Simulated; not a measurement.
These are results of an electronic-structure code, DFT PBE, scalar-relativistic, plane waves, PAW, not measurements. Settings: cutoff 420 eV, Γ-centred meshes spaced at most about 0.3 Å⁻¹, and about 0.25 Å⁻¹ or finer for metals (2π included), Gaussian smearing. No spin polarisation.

All energies are static (0 K, no zero-point motion).

Question: Order these relaxed structures of PtAu2Se4 by energy, lowest first, with the energy over the lowest of them.
A. Space group Cmmm (No. 65), orthorhombic, a = 7.914 Å, b = 10.991 Å, c = 3.784 Å. Pt has 6 Se at 2.51–2.53 Å; Se on a site of symmetry m2m is surrounded by 1 Pt at 2.51 Å and 4 Au at 2.75 Å; Se on a site of symmetry 2mm has 2 Pt at 2.53 Å and 2 Au at 2.76 Å; Au is surrounded by 6 Se at 2.75–2.76 Å.
B. Space group P4/mmm (No. 123), tetragonal, a = 7.528 Å, c = 2.834 Å. Around Pt lie 4 Se at 2.46 Å and 2 Pt at 2.83 Å; Se has 1 Pt at 2.46 Å, 2 Se at 2.83 Å and 4 Au at 3.02 Å; Au is surrounded by 2 Au at 2.83 Å and 8 Se at 3.02 Å.
C. Space group P-3m1 (No. 164), trigonal, a = 4.003 Å, c = 12.847 Å. Around Pt lie 6 Se at 2.59 Å; Se on its first site has 3 Au at 2.46 Å; around Se on its second site lie 3 Pt at 2.59 Å; Au has 3 Se at 2.46 Å.

Answer: A (0 meV/atom), C (181 meV/atom), B (213 meV/atom). Counting Se atoms around Au and Pt (those within 1.25 times the shortest such distance or 1.15 times the sum of covalent radii; the shortest distance is added where it is long for a bond): A has Pt 6, Au 6; C has Pt 6, Au 3; B has Pt 4, Au 8 from 3.0 Å. All come from invented guesses. The lowest form computed isn't among them: it has space group P2/m (No. 10), 26.7 Å³/atom and lies 77 meV/atom below the best shown.

No dispersion correction is applied, so the spacing and binding between layers, chains or molecules are poorly described (P-3m1), and this can change margins and order among such cells. These runs have no spin–orbit coupling, which can matter for Au and Pt. Cells relaxed within their symmetry can be saddle points. Some structure types and database cells were kept out of the candidates from the start, so a known form may be missing.
